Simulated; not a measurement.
SnCl2 in the 3R-MoS2 structure, relaxed with r2SCAN+rVV10 in a PAW code. The symmetry is R3m (No. 160, trigonal); conventional cell a = 4.008 Å, c = 18.732 Å, 28.95 Å³ an atom. Sn is surrounded by 6 Cl at 2.87 Å; Cl is surrounded by 3 Sn at 2.87 Å.

The axes x, y and z are those of this cell:
```
Sn Cl
1.0
     2.00393    1.15697    6.24385
    -2.00393    1.15697    6.24385
     0.00000   -2.31394    6.24385
Sn Cl
1 2
Direct
  0.00008 0.00008 0.00008
  0.42411 0.42411 0.42411
  0.24247 0.24247 0.24247
```

Unstrained: The PBE gap is indirect, 2.479 eV (Γ–S₀ (0.60 of the way from Γ) to L), below the direct gap of 2.779 eV at k = (-0.171, 0.171, -1/2). With r2SCAN the valence top lies at Γ–S₀ (0.60 of the way from Γ) and the conduction bottom at L, 2.692 eV higher; the smallest vertical gap, at k = (-0.171, 0.171, -1/2), is 2.973 eV. The HSE06 gap is indirect, 3.230 eV (Γ–S₀ (0.60 of the way from Γ) to L), below the direct gap of 3.537 eV at k = (-0.171, 0.171, -1/2). Meshes: PBE 8×8×8, r2SCAN 8×8×8, HSE06 6×6×6. Strains are changes of length per length. After each strain the atoms were relaxed again with r2SCAN+rVV10 within the symmetry that the strain leaves, so tilts or polar shifts that break it weren't tested; points keep the names that they have in the unstrained zone. No spin polarisation and no zero-point or thermal motion; the cell was built from a prototype and may be hypothetical.

Q: Estimate what uniaxial +3.97 % along z, other directions held does to the gap.

A: PBE: the gap goes from 2.479 to 2.530 eV (+0.051 eV); the edges go from Γ–S₀ (0.60) → L to Γ–S₀ (0.59) → L. r2SCAN: the gap goes from 2.692 to 2.744 eV (+0.052 eV); the edges go from Γ–S₀ (0.60) → L to Γ–S₀ (0.59) → L.

No spin-orbit coupling is included; it can move band edges with weight on the heavy atoms by tenths of an eV.

Where an edge lies off the special points, it is a point of the mesh or the k point where a search put PBE's edge or least direct gap, reused for the other functionals, whose own edges may lie a little apart.

Coordinates of k points refer to the reciprocal vectors of the primitive cell of the runs.

Wall time of the runs with 3 atoms in the input: PBE single point (2 runs), 6.7 to 7.6 s each on 2 to 4 threads; r2SCAN single point (2 runs), 14 to 15 s each on 2 to 4 threads; HSE06 single point, 7.6 min on 2 threads. They ran on Arm Neoverse N1 (where recorded). The times give a sense of scale, and aren't a controlled comparison. Some hosts were shared with other jobs. The program was a development build.
